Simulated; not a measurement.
input.yaml

```yaml
crystal:
  lattice:
    - [-1.9281598343, 1.6133913, 1.2990936386]
    - [1.6133913, -1.9281598343, 1.2990936386]
    - [3.2902574219, 3.2902574219, -1.8755927856]
  atoms:
    - { symbol: Zn, position: [0.9511457789, 0.0488542211, 1.0] }
    - { symbol: Zn, position: [0.7988542211, 0.2011457789, 0.5] }
hamiltonian:
  xc: pbesol
  pseudopotentials:
    kind: paw
    paw:
      Zn: "pseudopotentials/Zn.paw"
basis:
  ecutwfc: 420
  fft_grid_basis: typed
kpoints:
  mp_grid: { grid: [25, 25, 12], shift: [0, 0, 0] }
magnetization:
  spin_polarized: false
scf:
  occupations: { method: fermi_dirac, width: 0.1 }
```

Output

```
Warning: the record states the generating functional pbe (its physics header spells it `PBE`), which answers neither for hamiltonian.xc's functional nor for the pbesol family's — results may be inconsistent (PPs are generated against a specific XC)
Engine: dft, aarch64-unknown-linux-gnu
Pseudopotentials: kind: paw
Pseudopotential: Zn, paw, valence charge 12, recommended cutoff 420 eV (normal) 
Functional definition: PBEsol
  exchange = pbesol_x
  correlation = pbesol_c
Crystal: 2 atoms, lattice volume = 28.185 Å³
Basis set: ecut = 420 eV, 559 PW (Γ)
Bands: 16, of which v1, the nominal top of the filled ones, is band 12 counted from 1 (11 counted from 0)
Symmetry: 4 space group operations
Space group: C2/c (ITA 15), of the structure as read, at distance tolerance 3.0e-5 Å
k-points: 1963 of 7500
Non-local potential: Zn, projectors of the file, l = 0: 2, l = 1: 2, l = 2: 3, l = 3: 1
PAW form: soft (Blöchl's): semilocal exchange-correlation on the pseudo side does not see the compensation charge
PAW frozen core: Zn, regenerated for the run's functional, and the local potential with it (the file was generated under x = pbe(κ = 0.804, μ = 0.2195149727645171), c = pbe(β = 0.06672455060314922))
PAW one-centre angular grid: Zn, 590 points (default); XC on 64 Gauss nodes
Initial density: superposition of atomic densities (neutral atoms: chi_scale 0, normalization atom), corrected by the library's trained network
Initial wavefunctions: pseudopotential atomic-orbital guess
Functional: x = pbesol(κ = 0.804, μ = 0.12345679012345678), c = pbesol(β = 0.046)
SCF iter   1: F=—  HF=-6561.786888 eV  |F-HF|=—  |Δ(HF+E_count)|=         —  Δρ=5.67e-3  dr2=4.70e-3  ethr=1.77e-3  ⟨swp⟩=5.1  Hψ=152621  notcnv=0
SCF iter   2: F=—  HF=-6561.786081 eV  |F-HF|=—  |Δ(HF+E_count)|=   8.07e-4  Δρ=8.91e-4  dr2=1.65e-4  ethr=1.96e-5  ⟨swp⟩=2.1  Hψ=69140  notcnv=0
SCF iter   3: F=—  HF=-6561.785786 eV  |F-HF|=—  |Δ(HF+E_count)|=   2.95e-4  Δρ=7.40e-4  dr2=8.42e-5  ethr=6.87e-7  ⟨swp⟩=2.0  Hψ=55006  notcnv=0
SCF iter   4: F=—  HF=-6561.785764 eV  |F-HF|=—  |Δ(HF+E_count)|=   2.16e-5  Δρ=1.06e-4  dr2=1.20e-6  ethr=3.51e-7  ⟨swp⟩=2.3  Hψ=55334  notcnv=0
SCF iter   5: F=—  HF=-6561.785765 eV  |F-HF|=—  |Δ(HF+E_count)|=   1.06e-6  Δρ=3.18e-5  dr2=1.06e-7  ethr=5.02e-9  ⟨swp⟩=2.0  Hψ=52661  notcnv=0
SCF iter   6: F=-6561.785765 eV  HF=-6561.785765 eV  |F-HF|=1.62e-9  |Δ(HF+E_count)|=   1.75e-7  Δρ=3.61e-6  dr2=1.08e-9  ethr=4.17e-10  ⟨swp⟩=3.0  Hψ=82721  notcnv=0
SCF 1 converged in 6 iterations: F = -6561.785765 eV  dr2 = 1.08e-9
SCF converged after 6 iterations
Free energy (F): -6561.785765 eV
Harris-Foulkes:  -6561.785765 eV  (|F-HF|=1.62e-9)
Internal energy: -6561.770813 eV  (E = F + TS)
E sigma→0 (E₀):  -6561.778289 eV
Entropy (-TS):   -0.014952 eV (-7.476 meV/atom)
Fermi energy:    12.186397 eV
--- Per-component energies (eV) ---
  E_band       = 117.674244
  E_kinetic    = 263.692350
  E_local      = -2971.135840  (includes V_loc(G=0)·N_el)
  E_nonlocal   = 1222.765199
  E_hartree    = 1245.195978
  E_xc         = -273.607645
  E_vxc        = -107.876542  (∫ρ·V_xc dr)
  E_paw        = -3574.612192  (= ΣΔE_a)
  E_vpaw       = -780.162563  (= ΣTr[D̂ρ^β])
  E_aug_tail   = -0.000719  (compensation charges beyond the density's cutoff)
  E_ewald      = -2475.662654
  E_core_change = 1.594710  (= ΣΔE_core)
  E_smearing   = -0.014952  (= −TS)
  E_closure    = 0.000000  (closes the sum)
  Σ components = -6561.785765   (vs F -6561.785765, Δ=0.00e0)
```

Cost: the run behind this (2 atoms in its input) needed 23 s on 2 threads (processor not recorded). The program was a development build.
